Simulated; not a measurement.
# Ta₅N₆ under strain — electric field gradients

The cell is a COD entry, relaxed with PBE at fixed cell and then changed (z stretched by 2 %, ions relaxed).

```
Ta N
1.0
     5.17600    0.00000    0.00000
    -2.58800    4.48255    0.00000
     0.00000    0.00000   10.56006
Ta N
10 12
Direct
  0.33333 0.66667 0.00000
  0.66667 0.33333 0.50000
  0.66667 0.33333 0.00000
  0.33333 0.66667 0.50000
  0.32481 0.00000 0.25000
  0.32481 0.32481 0.75000
  0.00000 0.32481 0.25000
  0.67519 0.00000 0.75000
  0.67519 0.67519 0.25000
  0.00000 0.67519 0.75000
  0.33967 0.00000 0.62221
  0.33967 0.33967 0.12221
  0.00000 0.33967 0.62221
  0.66033 0.00000 0.12221
  0.66033 0.66033 0.62221
  0.00000 0.66033 0.12221
  0.00000 0.66033 0.37779
  0.66033 0.66033 0.87779
  0.66033 0.00000 0.37779
  0.00000 0.33967 0.87779
  0.33967 0.33967 0.37779
  0.33967 0.00000 0.87779
```

Atoms are numbered from 1 in the order listed; like atoms form one site, named after its first atom.

All values are calculated (DFT, PBE, plane waves and PAW, scalar-relativistic, 420 eV cutoff, Γ-centred 8×8×4 k-points, Fermi–Dirac smearing 0.05 eV), not measured.

V_zz is the principal component of the electric field gradient with the largest magnitude, η = (V_xx − V_yy)/V_zz and C_Q = eQV_zz/h.

181Ta: I = 7/2, Q = 3170 mb; N-14: I = 1, Q = 20.44 mb. Quadrupole moments are those of Pyykkö's year-2017 table.

| site | atoms (order as listed) | first shell | V_zz (10²¹ V/m²) | η | C_Q (MHz) |
| --- | --- | --- | --- | --- | --- |
| Ta1 | 1, 2, 3, 4 | 6 N at 2.14 Å | -2.57 | 0.00 | -197 |
| Ta5 | 5, 6, 7, 8, 9, 10 | 6 N at 2.19–2.20 Å | -11.15 | 0.15 | -854 |
| N | 11, 12, 13, 14, 15, 16, … | 5 Ta at 2.14–2.20 Å | 0.62 | 0.66 | 0.307 |

An axis of threefold or higher order runs through Ta1, so V_zz lies along it and η is zero.

The run finds no gap above 0.1 eV (a metal, or nearly one), so the gradients can move by 10 % or more with the k-mesh. Without spin–orbit coupling the gradients at and beside Ta can be off by some per cent, at some sites by more. With these PAW files V_zz is typically within 2 to 3 % of all-electron values, but misses above 10 % occur on Ta.

Run time: the run behind this (22 atoms in its input) took 17 s of wall time on 4 threads of AMD EPYC 9R45 (Zen 5), with a peak memory of 1.4 GiB. The command was `dft run input.yaml --threads 4 --pin off --max-ram 8192MiB --backend cpu --events-out ev --progress --plain --runs-dir out`. The host was shared, so the time is rough. The program was a development build.
